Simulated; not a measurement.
# C started on a K site in cubic perovskite KTaO3, 40 atoms, charge +1

All numbers come from an electronic-structure code (PAW, plane waves, no spin–orbit coupling) at the single k point (¼, ¼, ¼) without its symmetry partners. The atoms were relaxed with PBEsol in a fixed cell; other functionals are single points on those atoms unless said otherwise. The valence top and gap of the host come from its small cell on a dense mesh, with the band extrema sought between the mesh points, lined up by the mean potential, PBEsol gap 2.13 eV, HSE06 gap 3.59 eV. The charge correction uses an assumed dielectric constant of 200.

Cell: a = 7.971 Å, b = 7.971 Å, c = 7.971 Å, α = 90.00°, β = 90.00°, γ = 90.00°.

Nearest atoms after relaxation, from the placed atom (for vacancies from the middle of the vacant sites): O at 1.37 Å, O at 1.37 Å, Ta at 2.63 Å, O at 2.65 Å, O at 2.65 Å, O at 2.67 Å, Ta at 3.03 Å, Ta at 3.04 Å.

Chemical potentials μ are those of reference phases of the elements at zero temperature by the same functional (the usual solids, diamond for C, grey Sn, and the molecules H2, N2, O2, F2, Cl2, Br2 and S8).

```tsv
functional	E(defect) − E(host) − Σ nμ + q·E_VBM (eV)	monopole (eV)	alignment (eV)	formation energy at E_F = VBM (eV)	moment (μB)	wall time, shared host
PBEsol	5.85	0.01	-0.31	5.55	0 (no spin)	53 s on 7 threads of Neoverse-V2 (relaxation)
HSE06	4.84	0.01	-0.31	4.54	0 (no spin)	69 s on 7 threads of Neoverse-V2
```

Q: How does the monopole term follow by hand for this cubic cell?

A: q²·α·e²/(4πε₀)/(2εL) with the Madelung constant α = 2.837 and e²/4πε₀ = 14.40 eV·Å: 1 × 2.837 × 14.40 / (2 × 200 × 7.971) = 0.01 eV.

HSE06 one-electron levels near the gap (the ten most localised at most), from the host's valence top, not corrected for the charge's images:

| level (eV) | spin | filling | atoms sharing it | element of the atom with most weight |
| --- | --- | --- | --- | --- |
| -0.13 | both | 2.00 | 12.8 | spread |
| -0.10 | both | 2.00 | 14.2 | spread |
| 0.00 | both | 2.00 | 9.9 | O |
| 0.68 | both | 2.00 | 2.6 | C |

All elements are taken at their own reference at once; growth conditions shift these energies, within the limits that competing phases set.

The ideal cubic host may itself distort, and that gain is in these energies.

One k point and a cell of this size can leave errors of several tenths of an eV in such numbers.
